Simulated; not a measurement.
All numbers below come from an electronic-structure code, DFT PBE, scalar-relativistic, plane waves, PAW. All cells share a 420 eV cutoff and Γ-centred k meshes spaced about 0.3 Å⁻¹ or finer (0.25 for metals, 2π included). No spin polarisation.

These are static total energies at zero pressure.

Two forms of BiO4 were relaxed alike.

A.

```cif
data_structure
_symmetry_space_group_name_H-M 'P4/nbm:1'
_symmetry_Int_Tables_number 125
_cell_length_a 5.0040
_cell_length_b 5.0040
_cell_length_c 6.2853
_cell_angle_alpha 90.000
_cell_angle_beta 90.000
_cell_angle_gamma 90.000
_cell_volume 157.39
loop_
_atom_site_label
_atom_site_type_symbol
_atom_site_symmetry_multiplicity
_atom_site_Wyckoff_symbol
_atom_site_fract_x
_atom_site_fract_y
_atom_site_fract_z
_atom_site_occupancy
Bi1 Bi 2 a 0.50000 0.50000 0.00000 1
O1 O 8 m 0.59817 0.90183 0.21123 1
```

B.

```cif
data_structure
_symmetry_space_group_name_H-M 'P-3m1'
_symmetry_Int_Tables_number 164
_cell_length_a 3.5356
_cell_length_b 3.5356
_cell_length_c 9.8539
_cell_angle_alpha 90.000
_cell_angle_beta 90.000
_cell_angle_gamma 120.000
_cell_volume 106.67
loop_
_atom_site_label
_atom_site_type_symbol
_atom_site_symmetry_multiplicity
_atom_site_Wyckoff_symbol
_atom_site_fract_x
_atom_site_fract_y
_atom_site_fract_z
_atom_site_occupancy
Bi1 Bi 1 a 0.00000 0.00000 0.00000 1
O1 O 2 c 0.00000 0.00000 0.43822 1
O2 O 2 d 0.66667 0.33333 0.89730 1
```

**Question.** Which would you expect to be lower, and how large is the difference?

**Answer.** A is lower, by 26 meV/atom. A has space group P4/nbm (No. 125), 15.7 Å³/atom and no gap on its mesh; B has space group P-3m1 (No. 164), 21.3 Å³/atom and no gap. Counting O atoms around Bi (those within 1.25 times the shortest such distance or 1.15 times the sum of covalent radii, 1.27 where that leaves under three), A has Bi 8 and B has Bi 6. A and B both hold O–O pairs. In A, around Bi lie 8 O at 2.46 Å; O is surrounded by 1 O at 1.39 Å and 2 Bi at 2.46 Å. In B, Bi is surrounded by 6 O at 2.28 Å; around O on its first site lies 1 O at 1.22 Å; around O on its second site lie 3 Bi at 2.28 Å. Both come from trial cells of a structure search, whose lowest cell (I4/mmm, 14.1 Å³/atom) lies 10 meV/atom below the lower of the two.

For metals, differences of a few meV/atom aren't resolved. Weakly bound directions are ill-defined at this level, which has no dispersion term (P4/nbm, P-3m1), and this can change margins and order among such cells. These runs have no spin–orbit coupling, which can matter for Bi. In P-3m1 an odd number of electrons in the primitive cell allows no gap without spin; a larger cell or a magnetic state could open one. A magnetic state wasn't ruled out in cells without spin, among them P-3m1. With atoms moved at random, A came back. B had no clear such test and can be a saddle point. Some candidate types were left out of the draw beforehand, so a known form may be missing.

Timing: 3 of the runs behind this (PBE cell relaxation; inputs of 5 to 10 atoms) took 9.8 s to 3.6 min of wall time each, on one thread of Intel Xeon 6975P-C (Granite Rapids). Launch command: `dft run input.yaml --threads 1 --pin off --max-ram 2560MiB --backend cpu --events-out ev --progress --plain --runs-dir out`. The hosts were shared, so the times are rough. The program was a development build.
